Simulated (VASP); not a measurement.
# Re (Cmce) in VASP: further runs, part 2 of 2

VASP 6.6.1.

## Step 4: Single point, r2SCAN

This run uses another cell than the first one: it holds 12 atoms, not 4.

Contents of POSCAR:

```
Re
1.0
    3.2817771922      1.8947349454      6.5559038211
   -3.2817771922      1.8947349454      6.5559038211
    0.0000000000     -3.7894698907      6.5559038211
Re
12
Direct
    0.0199090496      0.6391589184      0.0199090496
    0.0199090496      0.0199090496      0.6391589184
    0.6391589184      0.0199090496      0.0199090496
    0.9800909504      0.3608410816      0.9800909504
    0.3608410816      0.9800909504      0.9800909504
    0.9800909504      0.9800909504      0.3608410816
    0.2324291750      0.6169273885      0.2324291750
    0.2324291750      0.2324291750      0.6169273885
    0.6169273885      0.2324291750      0.2324291750
    0.7675708250      0.3830726115      0.7675708250
    0.3830726115      0.7675708250      0.7675708250
    0.7675708250      0.7675708250      0.3830726115
```

Contents of INCAR.step1:

```
SYSTEM = Re
ALGO = Normal
EDIFF = 1E-4
ENCUT = 520
GGA = PE
ISMEAR = 0
LASPH = .TRUE.
LCHARG = .FALSE.
LREAL = .FALSE.
LWAVE = .TRUE.
NBANDS = 54
NELM = 100
PREC = Accurate
SIGMA = 0.1
```

Contents of INCAR.step2:

```
SYSTEM = Re
ALGO = Normal
EDIFF = 1E-6
ENCUT = 520
ISIF = 2
ISMEAR = 0
ISTART = 1
LASPH = .TRUE.
LCHARG = .FALSE.
LMIXTAU = .TRUE.
LREAL = .FALSE.
LWAVE = .FALSE.
METAGGA = R2SCAN
NBANDS = 54
NELM = 100
PREC = Accurate
SIGMA = 0.1
```

Contents of KPOINTS:

```
k-points
0
G
  3 3 3
  0 0 0
```

On the command line:

```sh
$ cat potpaw_PBE.64/Re/POTCAR > POTCAR
$ cp INCAR.step1 INCAR
$ mpirun -np 1 vasp_std > vasp.out
$ cp INCAR.step2 INCAR
$ mpirun -np 1 vasp_std > vasp.out
```

Run time: 9.6 min. Hardware: 1 thread of Intel Xeon Platinum 8375C at 2.90GHz (Ice Lake), shared host; peak memory 0.47 GiB.

The run converged. Its results:

```
Free energy            : -614.8816 eV
Pressure               : -0.7 GPa
Largest force          : 0.131 eV/Å
Band gap on the k mesh : none (metal or under the smearing width)
```

Forces in eV/Å, atoms in the order of the input:
```
Re  -0.098  0.057 -0.066
Re   0.000 -0.113 -0.066
Re   0.098  0.057 -0.066
Re   0.098 -0.057  0.066
Re  -0.098 -0.057  0.066
Re   0.000  0.113  0.066
Re  -0.008  0.005  0.000
Re   0.000 -0.009  0.000
Re   0.008  0.005  0.000
Re   0.008 -0.005  0.000
Re  -0.008 -0.005  0.000
Re   0.000  0.009  0.000
```

Stress tensor (GPa, compression positive):
```
-0.91  0.00  0.00
 0.00 -0.91  0.00
 0.00  0.00 -0.19
```

Levels at points of the mesh, in eV from the Fermi level:
```tsv
k point	band 38	band 39	band 40	band 41	band 42	band 43	band 44	band 45
(0.00, 0.00, 0.00)	-1.00	-0.33	-0.33	0.07	0.07	0.17	0.17	0.46
```

Caveat: the k mesh is coarse (spacing up to 0.38 Å⁻¹), so the values aren't converged; the PAW data sets were made with another functional, which shifts forces and pressure a little.

## Step 5: Single point, r2SCAN

This run uses another cell than the first one: it holds 8 atoms, not 4.

Contents of POSCAR:

```
Re
1.0
    4.9335961179      0.0000000000      0.0000000000
    0.0000000000      4.9335961179      0.0000000000
    0.0000000000      0.0000000000      4.9335961179
Re
8
Direct
    0.5000000000      0.5000000000      0.5000000000
    0.0000000000      0.0000000000      0.0000000000
    0.2500000000      0.0000000000      0.5000000000
    0.5000000000      0.2500000000      0.0000000000
    0.5000000000      0.7500000000      0.0000000000
    0.7500000000      0.0000000000      0.5000000000
    0.0000000000      0.5000000000      0.7500000000
    0.0000000000      0.5000000000      0.2500000000
```

Contents of INCAR.step1:

```
SYSTEM = Re
PREC     = Accurate       ! precision mode
ENCUT    = 520            ! plane-wave cutoff, eV
ISMEAR   = 0              ! smearing method
SIGMA    = 0.1            ! smearing width, eV
LREAL    = .False.        ! projectors in reciprocal space
LASPH    = .True.         ! aspherical terms in the spheres
NELM     = 60             ! most SCF steps
NBANDS   = 38             ! bands
GGA      = PE             ! functional
ALGO     = Normal         ! electronic algorithm
EDIFF    = 1E-4           ! SCF threshold, eV
LWAVE    = .True.         ! write WAVECAR
LCHARG   = .False.        ! write CHGCAR
```

Contents of INCAR.step2:

```
SYSTEM = Re
PREC     = Accurate       ! precision mode
ENCUT    = 520            ! plane-wave cutoff, eV
EDIFF    = 1E-7           ! SCF threshold, eV
ISMEAR   = 0              ! smearing method
SIGMA    = 0.1            ! smearing width, eV
LREAL    = .False.        ! projectors in reciprocal space
LASPH    = .True.         ! aspherical terms in the spheres
NELM     = 60             ! most SCF steps
ALGO     = Normal         ! electronic algorithm
ISIF     = 2              ! what is computed and relaxed
LWAVE    = .False.        ! write WAVECAR
LCHARG   = .False.        ! write CHGCAR
METAGGA  = R2SCAN         ! meta-GGA
LMIXTAU  = .True.       
NBANDS   = 38             ! bands
ISTART   = 1
```

Contents of KPOINTS:

```
regular mesh
0
Gamma
  4 4 4
  0 0 0
```

Potentials or basis: VASP PAW PBE potentials, release 64 (Re).

On the command line:

```sh
$ cat potpaw_PBE.64/Re/POTCAR > POTCAR
$ cp INCAR.step1 INCAR
$ mpirun -np 1 vasp_std > vasp.out
$ cp INCAR.step2 INCAR
$ mpirun -np 1 vasp_std > vasp.out
```

OUTCAR:

```text
SYSTEM = Re
   PREC = Accurate
   ENCUT = 520
   EDIFF = 1E-7
   ISMEAR = 0
   LREAL = .False.
   LASPH = .True.
   NELM = 60
   ISIF = 2
   METAGGA = R2SCAN
   ISTART = 1

 ion  position               nearest neighbor table
   1  0.500  0.500  0.500-   3 2.76   4 2.76   5 2.76   6 2.76   7 2.76   8 2.76   4 2.76   5 2.76
                             3 2.76   6 2.76   7 2.76   8 2.76
   2  0.000  0.000  0.000-   3 2.76   4 2.76   5 2.76   6 2.76   7 2.76   8 2.76   3 2.76   6 2.76
                             7 2.76   8 2.76   4 2.76   5 2.76
   3  0.250  0.000  0.500-   6 2.47   6 2.47   1 2.76   2 2.76   1 2.76   2 2.76   8 3.02   5 3.02
                             4 3.02   5 3.02   4 3.02   7 3.02   8 3.02   7 3.02
[... 620 lines left out ...]
  external PRESSURE =     -19.1556939 kB  Pullay stress =       0.0000000 kB

 VOLUME and BASIS-vectors are now :
 -----------------------------------------------------------------------------
  energy-cutoff  :      520.00
  volume of cell :      120.09
      direct lattice vectors                 reciprocal lattice vectors
     4.933596118  0.000000000  0.000000000     0.202691906  0.000000000  0.000000000
     0.000000000  4.933596118  0.000000000     0.000000000  0.202691906  0.000000000
     0.000000000  0.000000000  4.933596118     0.000000000  0.000000000  0.202691906

 POSITION                                       TOTAL-FORCE (eV/Angst)
 -----------------------------------------------------------------------------------
      2.46680      2.46680      2.46680         0.000000      0.000000     -0.000000
      0.00000      0.00000      0.00000         0.000000      0.000000     -0.000000
      1.23340      0.00000      2.46680         0.000000      0.000000     -0.000000
      2.46680      1.23340      0.00000         0.000000      0.000000     -0.000000
      2.46680      3.70020      0.00000         0.000000     -0.000000     -0.000000
      3.70020      0.00000      2.46680        -0.000000     -0.000000      0.000000
      0.00000      2.46680      3.70020        -0.000000     -0.000000      0.000000
      0.00000      2.46680      1.23340        -0.000000     -0.000000     -0.000000
 -----------------------------------------------------------------------------------
    total drift:                               -0.000000     -0.000000     -0.000000

  FREE ENERGIE OF THE ION-ELECTRON SYSTEM (eV)
  ---------------------------------------------------
  free  energy   TOTEN  =      -418.3233195351 eV

  energy  without entropy=     -418.2758163734  energy(sigma->0) =     -418.29956795
```

Wall time 2.4 min (1 thread of Intel Xeon Platinum 8488C (Sapphire Rapids), shared host); peak memory 0.26 GiB.

What came out:

```yaml
Free_energy: -418.3233 eV
Pressure: -1.9 GPa
Band_gap_on_the_k_mesh: none (metal or under the smearing width)
```

Caveat: the PAW data sets were made with another functional, which shifts forces and pressure a little. Spin-orbit coupling is left out, which matters for the levels of Re.

## Step 6: Single point, r2SCAN

This run uses another cell than the first one: it holds 8 atoms, not 4.

POSCAR: that of step 5 with these lines changed.

```diff
@@ -2,5 +2,5 @@
 1.0
-    4.9335961179      0.0000000000      0.0000000000
-    0.0000000000      4.9335961179      0.0000000000
-    0.0000000000      0.0000000000      4.9335961179
+    4.9226718373      0.0000000000      0.0000000000
+    0.0000000000      4.9226718373      0.0000000000
+    0.0000000000      0.0000000000      4.9226718373
 Re
```

Contents of INCAR.step1:

```
SYSTEM = Re
PREC = Accurate
ENCUT = 520
ISMEAR = 0
SIGMA = 0.1
LREAL = .FALSE.
LASPH = .TRUE.
NELM = 100
NBANDS = 38
GGA = PE
ALGO = Normal
EDIFF = 1E-4
LWAVE = .TRUE.
LCHARG = .FALSE.
```

Contents of INCAR.step2:

```
SYSTEM = Re
PREC = Accurate
ENCUT = 520
EDIFF = 1E-7
ISMEAR = 0
SIGMA = 0.1
LREAL = .FALSE.
LASPH = .TRUE.
NELM = 100
ALGO = Normal
ISIF = 2
LWAVE = .FALSE.
LCHARG = .TRUE.
METAGGA = R2SCAN
LMIXTAU = .TRUE.
LELF = .TRUE.
LVHAR = .TRUE.
NBANDS = 38
ISTART = 1
```

Contents of KPOINTS:

```
Automatic mesh
0
G
  8 8 8
  0 0 0
```

Potentials or basis: VASP PAW PBE potentials, release 64 (Re).

On the command line:

```sh
$ cat potpaw_PBE.64/Re/POTCAR > POTCAR
$ cp INCAR.step1 INCAR
$ mpirun -np 1 vasp_std > vasp.out
$ cp INCAR.step2 INCAR
$ mpirun -np 1 vasp_std > vasp.out
```

Wall time 7.3 min (1 thread of Intel Xeon Platinum 8488C (Sapphire Rapids), shared host); peak memory 0.32 GiB.

The run converged. Its results:

```yaml
Free_energy: -418.4153 eV
Pressure: -0.2 GPa
Band_gap_on_the_k_mesh: none (metal or under the smearing width)
```

Levels at points of the mesh, in eV from the Fermi level:
```csv
k point,band 24,band 25,band 26,band 27,band 28,band 29,band 30,band 31,band 32,band 33
"(0.00, 0.00, 0.00)",-1.92,-1.92,0.17,0.17,0.17,0.18,0.18,0.18,0.50,0.50
"(0.50, 0.00, 0.00)",-2.27,-0.85,-0.85,-0.74,-0.74,-0.27,-0.27,0.68,0.68,1.52
"(0.50, 0.50, 0.00)",-1.25,-1.25,-1.23,-0.99,-0.27,-0.21,0.80,0.87,1.06,1.06
"(0.50, 0.50, 0.50)",-2.88,-0.12,-0.12,-0.12,-0.12,-0.12,-0.12,1.70,1.70,1.70
```

Caveat: the PAW data sets were made with another functional, which shifts forces and pressure a little.

## Step 7: Overview

| cell | k mesh | mesh quality | gap on the mesh (eV) | pressure (GPa) | largest force (eV/Å) |
| --- | --- | --- | --- | --- | --- |
| Cmce, 15.54 Å³/atom | 6 × 6 × 4 | coarse | none | 40.5 | 9.65 |
| Fmmm, 14.75 Å³/atom | 6 × 6 × 4 | coarse | none | 0.0 | - |
| R-3m, 20.38 Å³/atom | 3 × 3 × 3 | coarse | none | -0.7 | 0.13 |
| Pm-3n, 15.01 Å³/atom | 4 × 4 × 4 | not flagged | none | -1.9 | - |
| Pm-3n, 14.91 Å³/atom | 8 × 8 × 8 | not flagged | none | -0.2 | - |

Alike in all rows: task single point; level r2SCAN; potentials or basis VASP PAW PBE potentials, release 64 (Re); no spin polarisation; cutoff (eV) 520; smearing gaussian 0.1 eV.

Caveats: some runs use coarse meshes; the PAW data sets were made with another functional, which shifts forces and pressure a little; the pressure on the cell as given is tens of GPa (some runs).

Absolute energies hang on the potentials; compare differences alone.
